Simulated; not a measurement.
input.yaml

```yaml
crystal:
  lattice:
    - [14.0, 0.0, 0.0]
    - [0.0, 14.4, 0.0]
    - [0.0, 0.0, 14.8]
  atoms:
    - { symbol: Rb, position: [0.5, 0.5, 0.5], spin: 1.0 }
  symmetry: { detect: false, time_reversal: true }
hamiltonian:
  xc: revpbe
  pseudopotentials:
    kind: paw
    paw:
      Rb: "pseudopotentials/Rb.paw"
basis:
  ecutwfc: 420
  fft_grid_basis: typed
kpoints:
  mp_grid: { grid: [1, 1, 1], shift: [0, 0, 0] }
magnetization:
  spin_polarized: true
scf:
  occupations: { method: fermi_dirac, width: 0.01 }
```

Terminal output

```
Engine: dft, aarch64-unknown-linux-gnu
Pseudopotentials: kind: paw
Pseudopotential: Rb, paw, valence charge 9, recommended cutoff 420 eV (normal) 
Functional definition: revPBE
  parameter kappa = 1.245
  parameter beta = 0.06672455060314922
  exchange = pbe_x(kappa = kappa, mu = beta*pi^2/3)
  correlation = pbe_c(beta = beta)
Crystal: 1 atoms, lattice volume = 2983.680 Å³
Basis set: ecut = 420 eV, 58327 PW (Γ)
Bands: 9, of which v1, the nominal top of the filled ones, is band 5 counted from 1 (4 counted from 0)
Symmetry: 1 space group operations
k-points: 1
Non-local potential: Rb, projectors of the file, l = 0: 3, l = 1: 2, l = 2: 2
PAW form: soft (Blöchl's): semilocal exchange-correlation on the pseudo side does not see the compensation charge
PAW frozen core: Rb, regenerated for the run's functional, and the local potential with it (the file was generated under x = pbe(κ = 0.804, μ = 0.2195149727645171), c = pbe(β = 0.06672455060314922))
PAW one-centre angular grid: Rb, 110 points (default); XC on 64 Gauss nodes
Initial density: superposition of atomic densities (neutral atoms: chi_scale 0, normalization atom)
Starting moments: Σ|m| = 1 μB on 1 of 1 site
Initial wavefunctions: pseudopotential atomic-orbital guess
Functional: x = revpbe(κ = 1.245, μ = 0.2195149727645171), c = pbe(β = 0.06672455060314922)
iter 1 solved again at ethr=9.38e-5 eV; its pass at ethr=3.10e-3 eV (dr2=8.45e-3 eV) is discarded
SCF iter   1: F=—  HF=-3271.270196 eV  |F-HF|=—  |Δ(HF+E_count)|=         —  Δρ=3.00e-3 (↑3.00e-3 ↓2.73e-3)  dr2=7.49e-3  dr2_m=2.25e-1  M=0.997 μB ∫|m|=0.997 μB  β_m=0.30  ethr=9.38e-5  ⟨swp⟩=2.5  Hψ=218  notcnv=0
spin=Collinear: Resta preconditioning applied to the charge; magnetization (m = ρ↑ − ρ↓) channel mixes plain (no charge-response kernel on spin).
SCF iter   2: F=—  HF=-3271.403233 eV  |F-HF|=—  |Δ(HF+E_count)|=   1.33e-1  Δρ=2.11e-3 (↑2.11e-3 ↓1.99e-3)  dr2=3.46e-3  dr2_m=1.15e-1  M=1.000 μB ∫|m|=1.000 μB  β_m=0.30  ethr=8.32e-5  ⟨swp⟩=3.5  Hψ=42  notcnv=0
spin-set hold released at iteration 2 (site moments show no strong build): the magnetisation degrees of freedom join the quasi-Newton model from the next iteration; the mixer history was kept
SCF iter   3: F=—  HF=-3271.464037 eV  |F-HF|=—  |Δ(HF+E_count)|=   6.08e-2  Δρ=1.49e-3 (↑1.43e-3 ↓1.49e-3)  dr2=3.42e-4  dr2_m=5.85e-2  M=1.000 μB ∫|m|=1.000 μB  β_m=0.06  ethr=3.84e-5  ⟨swp⟩=4.5  Hψ=52  notcnv=0
SCF iter   4: F=—  HF=-3271.482552 eV  |F-HF|=—  |Δ(HF+E_count)|=   1.85e-2  Δρ=1.23e-3 (↑1.16e-3 ↓1.23e-3)  dr2=3.43e-4  dr2_m=3.91e-2  M=1.000 μB ∫|m|=1.000 μB  β_m=0.29  ethr=3.80e-6  ⟨swp⟩=3.5  Hψ=43  notcnv=0
SCF iter   5: F=—  HF=-3271.515326 eV  |F-HF|=—  |Δ(HF+E_count)|=   3.28e-2  Δρ=2.63e-4 (↑2.50e-4 ↓2.63e-4)  dr2=6.46e-5  dr2_m=1.79e-3  M=1.000 μB ∫|m|=1.000 μB  β_m=0.58  ethr=3.80e-6  ⟨swp⟩=6.0  Hψ=68  notcnv=0
SCF iter   6: F=—  HF=-3271.518593 eV  |F-HF|=—  |Δ(HF+E_count)|=   3.27e-3  Δρ=2.26e-5 (↑1.63e-5 ↓2.26e-5)  dr2=8.81e-6  dr2_m=9.12e-6  M=1.000 μB ∫|m|=1.001 μB  β_m=0.79  ethr=7.17e-7  ⟨swp⟩=5.5  Hψ=73  notcnv=0
SCF iter   7: F=—  HF=-3271.518943 eV  |F-HF|=—  |Δ(HF+E_count)|=   3.50e-4  Δρ=3.26e-6 (↑3.14e-6 ↓3.26e-6)  dr2=6.20e-7  dr2_m=2.18e-7  M=1.000 μB ∫|m|=1.001 μB  β_m=0.90  ethr=9.79e-8  ⟨swp⟩=4.5  Hψ=55  notcnv=0
SCF iter   8: F=—  HF=-3271.518956 eV  |F-HF|=—  |Δ(HF+E_count)|=   1.33e-5  Δρ=6.24e-7 (↑6.24e-7 ↓4.51e-7)  dr2=1.25e-7  dr2_m=1.69e-9  M=1.000 μB ∫|m|=1.001 μB  β_m=0.95  ethr=6.89e-9  ⟨swp⟩=3.5  Hψ=45  notcnv=0
SCF iter   9: F=—  HF=-3271.518958 eV  |F-HF|=—  |Δ(HF+E_count)|=   1.11e-6  Δρ=1.30e-7 (↑7.01e-8 ↓1.30e-7)  dr2=1.45e-9  dr2_m=1.28e-10  M=1.000 μB ∫|m|=1.001 μB  β_m=0.93  ethr=1.11e-9  ⟨swp⟩=2.0  Hψ=35  notcnv=0
iter 10 met the thresholds in force, and the SCF goes on: an eigenvalue changes by 2.51 meV, over its tolerance of 0.50 meV (output.eigenvalues, Limitations)
SCF iter  10: F=-3271.518958 eV  HF=-3271.518958 eV  |F-HF|=1.05e-9  |Δ(HF+E_count)|=   3.92e-8  Δρ=4.83e-8 (↑4.83e-8 ↓2.75e-8)  dr2=4.62e-10  dr2_m=1.96e-11  M=1.000 μB ∫|m|=1.001 μB  β_m=0.96  ethr=1.61e-11  ⟨swp⟩=3.5  Hψ=38  notcnv=0
SCF iter  11: F=-3271.518958 eV  HF=-3271.518958 eV  |F-HF|=4.48e-10  |Δ(HF+E_count)|=  6.72e-10  Δρ=2.27e-8 (↑2.27e-8 ↓8.82e-9)  dr2=9.76e-11  dr2_m=3.12e-12  M=1.000 μB ∫|m|=1.001 μB  ethr=5.13e-12  ⟨swp⟩=1.0  Hψ=65  notcnv=0
SCF 1 converged in 11 iterations: F = -3271.518958 eV  dr2 = 9.76e-11
iteration 11: the least curvature of the free energy that was read at this close is 0.574 (0.883 in the run's own bands): not negative
SCF converged after 11 iterations
an eigenvalue changed by more than its tolerance at an iteration that met the thresholds in force, so the SCF went on 1 time: the last check found none over its tolerance
Magnetization: 1.0000 μB (5.0000 up, 4.0000 down)
Absolute magnetization: 1.0046 μB (∫|ρ↑−ρ↓|, with the PAW one-centre terms)
Spin contamination: 0.0001 ħ² per cell (⟨S²⟩ above its minimum at these occupations)
Per-site moments (μB) at R_I (Å): [(0.9915997573558547, 5.775)]
Free energy (F): -3271.518958 eV
Harris-Foulkes:  -3271.518958 eV  (|F-HF|=4.48e-10)
Internal energy: -3271.518958 eV  (E = F + TS)
E sigma→0 (E₀):  -3271.518958 eV
Fermi energy:    -1.898982 eV
--- Per-component energies (eV) ---
  E_band       = -160.201310
  E_kinetic    = 190.020421
  E_local      = -1184.036882  (includes V_loc(G=0)·N_el)
  E_nonlocal   = 172.855785
  E_hartree    = 415.779084
  E_xc         = -128.944274
  E_vxc        = -134.211155  (∫ρ·V_xc dr)
  E_paw        = -2622.298642  (= ΣΔE_a)
  E_vpaw       = -36.387541  (= ΣTr[D̂ρ^β])
  E_aug_tail   = -0.000001  (compensation charges beyond the density's cutoff)
  E_ewald      = -114.847129
  E_core_change = -0.047319  (= ΣΔE_core)
  E_smearing   = -0.000000  (= −TS)
  E_closure    = -0.000000  (closes the sum)
  Σ components = -3271.518958   (vs F -3271.518958, Δ=0.00e0)
--- Band table (eV) ---
  k-point 0 ↑: bands = ["-31.7050", "-15.8021", "-15.8020", "-15.8019", "-2.2577", "-0.7273", "-0.7192", "-0.7096", "-0.3033"]
  k-point 0 ↓: bands = ["-31.6612", "-15.7239", "-15.7238", "-15.7236", "-1.5402", "0.2566", "0.2672", "0.2766", "0.2789"]
```

Command:

```sh
dft run input.yaml --threads 4 --pin off --max-ram 8192MiB --backend cpu --events-out ev --progress --plain --runs-dir out
```

On 4 threads of Arm Neoverse V2 (shared host) this took about 6.9 s of wall time and 26 s of CPU time, with 1.5 GiB at the peak.
